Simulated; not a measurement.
All numbers below come from DFT PBE, scalar-relativistic, plane waves, PAW. Settings: cutoff 420 eV, Γ-centred meshes spaced at most about 0.3 Å⁻¹ (2π included), Gaussian smearing. No spin polarisation.

Each guess is relaxed in cell and atoms at zero pressure, on a coarse mesh first where it starts far from rest and then on a converged one. The steps can't lower the symmetry of the start, but it can rise. Energies are static (0 K, no zero-point motion).

Two unrelaxed guesses for AlB₂P₃:

Guess 1.

```
Al B P
1.0
     3.48407    0.00000    0.00000
    -1.74204    3.01729    0.00000
     0.00000    0.00000   17.34238
Al B P
2 4 6
Direct
  0.66667 0.33333 0.50014
  0.33333 0.66667 0.00014
  0.66667 0.33333 0.16680
  0.66667 0.33333 0.83347
  0.33333 0.66667 0.33347
  0.33333 0.66667 0.66680
  0.66667 0.33333 0.29153
  0.66667 0.33333 0.62486
  0.66667 0.33333 0.95820
  0.33333 0.66667 0.12486
  0.33333 0.66667 0.45820
  0.33333 0.66667 0.79153
```

Guess 2.

```
Al B P
1.0
     3.50261    0.00000    0.00000
    -1.75131    3.03335    0.00000
     0.00000    0.00000    8.57962
Al B P
1 2 3
Cartesian
  1.7513 1.0111 2.8598
  0.0000 0.0000 0.0000
  0.0000 2.0222 5.7198
  0.0000 0.0000 2.1449
  1.7513 1.0111 5.0047
  0.0000 2.0222 7.8647
```

Question: Where do they end, and which end is lower?

Answer: Guess 2 ends lower, by 13 meV/atom. Guess 1: P6_3mc at 15.2 Å³/atom → P6_3mc at 14.5 Å³/atom; Guess 2: P3m1 at 15.2 Å³/atom → P3m1 at 14.6 Å³/atom. Counting P atoms around Al and B (those within 1.25 times the shortest such distance or 1.15 times the sum of covalent radii), the end of guess 1 and the end of guess 2 both have Al 4, B 4. End of guess 1. Conventional cell: a = 3.397 Å, c = 17.448 Å. Al is surrounded by 3 P at 2.24 Å and 1 P at 2.39 Å; B on its first site has 4 P at 2.00–2.06 Å; around P on its first site lie 4 B at 2.00–2.06 Å; 3 more sites not described. End of guess 2. Conventional cell: a = 3.415 Å, c = 8.650 Å. Al is surrounded by 3 P at 2.24 Å and 1 P at 2.39 Å; B on its first site has 4 P at 1.98–2.07 Å; around P on its first site lie 1 B at 1.98 Å and 3 Al at 2.24 Å; 3 more sites not described.

Ends held by symmetry can be saddle points. Neither end is the lowest form computed: that has Al and B ordered on zinc blende sites, space group I-4m2 (No. 119) and lies 42 meV/atom below the better end. Some structure types and database cells were kept out of the candidates from the start, so a known form may be missing.
